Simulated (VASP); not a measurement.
Set up this calculation in VASP 6.6.1, as the native input.

```
Task                   : single point
Functional             : PBEsol
Potentials or basis    : VASP PAW PBE potentials, release 64 (Gd, Se)
Cutoff                 : 520 eV
k mesh                 : 5 × 5 × 5
Occupations            : gaussian, width 0.05 eV
Spin                   : collinear spin, ferromagnetic start
Starting moments       : [7.0, 0.0] μB
Hubbard terms          : Gd f U = 4 eV
Further INCAR settings : ALGO = Normal; EDIFF = 1e-07
```

The structure of GdSe lies in POSCAR:

```
GdSe
1.0
    0.0000000000      3.1882269900      3.1882269900
    3.1882269900      0.0000000000      3.1882269900
    3.1882269900      3.1882269900      0.0000000000
Gd Se
1 1
Direct
    0.0000000000      0.0000000000      0.0000000000
    0.2500000000      0.2500000000      0.2500000000
```

The cell comes from a database or a generator and needn't be the stable form of this composition.

These files were run (other wordings do the same):

INCAR

```
  ALGO = Normal
  EDIFF = 1E-7
  ENCUT = 520
  GGA = PS
  ISIF = 2
  ISMEAR = 0
  ISPIN = 2
  LASPH = T
  LCHARG = F
  LDAU = T
  LDAUJ = 0 0
  LDAUL = 3 -1
  LDAUPRINT = 1
  LDAUTYPE = 2
  LDAUU = 4 0
  LMAXMIX = 6
  LORBIT = 11
  LREAL = F
  LWAVE = F
  MAGMOM = 7 0
  NELM = 150
  PREC = Accurate
  SIGMA = 0.05
```

KPOINTS

```
k-points
0
Gamma
  5 5 5
```

Potentials or basis: VASP PAW PBE potentials, release 64 (Gd, Se).

Launch:

```console
$ cat potpaw_PBE.64/Gd/POTCAR potpaw_PBE.64/Se/POTCAR > POTCAR
$ mpirun -np 1 vasp_std > vasp.out
```

It gave:

```json
{"Pressure": "0.5 GPa", "Band gap on the k mesh": "none (metal or under the smearing width)", "Net moment": "7.55 μB per cell", "Site moments": "Gd +7.02; Se -0.04 μB", "Valence electrons inside the program's atomic spheres": "Gd 15.18; Se 3.96"}
```

Caveat: the PAW data sets were made with another functional, which shifts forces and pressure a little; spin-orbit coupling is left out, which moves the levels of the heavy elements; a cell with one magnetic atom can't hold antiferromagnetic order, which such compounds often take.

Run time: 33 s on 1 thread of Intel(R) Xeon(R) 6975P-C (Granite Rapids) (shared host), peak memory 0.25 GiB.
